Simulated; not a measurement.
SrHg in the CsCl-type structure

The computed numbers are results of r²SCAN, scalar-relativistic (no spin polarisation) in a plane-wave PAW code at 500 eV, 8×8×8 k-mesh, Gaussian smearing of 0.05 eV. The datasets are the program's generated set soft_2.

```
Sr Hg
1.0
     3.96071    0.00000    0.00000
     0.00000    3.96071    0.00000
     0.00000    0.00000    3.96071
Sr Hg
1 1
Direct
  0.00000 0.00000 0.00000
  0.50000 0.50000 0.50000
```

The start was a prototype's sites filled with these elements; the Crystallography Open Database holds the compound in this structure.

Path: Γ–X–M–Γ–R–X | R–M, with Γ = (0.000, 0.000, 0.000), X = (0.000, 0.500, 0.000), M = (0.500, 0.500, 0.000), R = (0.500, 0.500, 0.500) in reciprocal vectors of the calculation's cell.

Question: Is it a metal or an insulator, and if it has a gap, where are the band edges on this path?

Answer: A metal: bands cross the Fermi level.

Levels between -5 and 3 eV from the Fermi level at the path's named points:
```tsv
point	below E_F (eV)	above E_F (eV)
Γ		1.84 1.84
X	-2.55	1.95 2.36 2.36
M	-4.53 -0.15 -0.15	1.85
R	-2.69 -1.01 -1.01 -1.01
```

Spin–orbit coupling, which matters for such heavy elements, is left out.

The r2SCAN single point behind this (2 atoms in its input) needed 8.6 s (wall time) on 2 threads (processor not recorded). The program was a development build.
